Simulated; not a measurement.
# Cd2SeS: a single-point run

Wanted: a converged single-point run for Cd2SeS, and a check of what comes out. The structure is shown as the input types it. The cell is built on a prototype (ordering on zincblende) and needn't be the phase found in nature.

Computed with an electronic-structure code (density functional or hybrid calculation with the settings of its input, plane waves (as first typed), unless a step's input says otherwise).

4 further runs of the same task are left out: 4 that didn't finish.

### 1 The structure to begin with

Symmetry: R3m, No. 160, trigonal system. Conventional cell: a = 4.245 Å, b = 4.245 Å, c = 20.827 Å, α = 90.00°, β = 90.00°, γ = 120.00°. S (site symmetry 3m) is surrounded by 4 Cd at 2.54 to 2.57 Å. Around Se (site symmetry 3m) lie 4 Cd at 2.63 to 2.66 Å. Around Cd (site symmetry 3m) lie 3 S at 2.57 Å and 1 Se at 2.66 Å. Around Cd (site symmetry 3m) lie 1 S at 2.54 Å and 3 Se at 2.63 Å.

As a file:

```cif
data_structure
_symmetry_space_group_name_H-M 'R3m:H'
_symmetry_Int_Tables_number 160
_cell_length_a 4.2452
_cell_length_b 4.2452
_cell_length_c 20.8271
_cell_angle_alpha 90.000
_cell_angle_beta 90.000
_cell_angle_gamma 120.000
_cell_volume 325.05
loop_
_atom_site_label
_atom_site_type_symbol
_atom_site_symmetry_multiplicity
_atom_site_Wyckoff_symbol
_atom_site_fract_x
_atom_site_fract_y
_atom_site_fract_z
_atom_site_occupancy
S1 S 3 a 0.00000 0.00000 0.00068 1
Se1 Se 3 a 0.33333 0.66667 0.16580 1
Cd1 Cd 3 a 0.33333 0.66667 0.03829 1
Cd2 Cd 3 a 0.66667 0.33333 0.21189 1
```

### 2 The calculation

The input, input.yaml:

```yaml
crystal:
  lattice:
    - [2.1225876971, 1.2254765783, 6.9423767786]
    - [-2.1225876971, 1.2254765783, 6.9423767786]
    - [0.0, -2.4509531567, 6.9423767786]
  atoms:
    - { symbol: S, position: [-0.0006849229, -0.0006849229, -0.0006849229] }
    - { symbol: Se, position: [0.5008635071, 0.5008635071, 0.5008635071] }
    - { symbol: Cd, position: [0.6283811693, 0.6283811693, 0.6283811693] }
    - { symbol: Cd, position: [0.1214402467, 0.1214402467, 0.1214402467] }
kpoints:
  mp_grid: { grid: [6, 6, 6] }
hamiltonian:
  xc: r2scan
scf:
  occupations: { method: gaussian, width: 1.5 }
  n_extra_bands: 5
output:
  forces: true
  stress: true
  eigenvalues: true
```

The run is started by

```bash
$ dft run input.yaml --threads 4 --pin off --max-ram 3686MiB --backend cpu --events-out ev --progress --plain --runs-dir out
```

What happens when this is run?

The run converged and reported no error. That alone doesn't make the input a sound one.

In the input, scf.occupations.method is gaussian; scf.occupations.width is 1.5. The width is far wider than usual, so occupations near the Fermi level are blurred and the entropy term grows.

Run again and compare: delete scf.occupations.width (the default then holds) and set scf.occupations.method to fixed.

Cost: of two timed runs behind this (inputs of 4 atoms), the shorter needed 8.3 s of wall time and the longer 8.6 s, on 4 threads of Arm Neoverse V1. Among them: r2SCAN single point, 8.3 s. The hosts were shared, so the times are rough. The program was a development build.
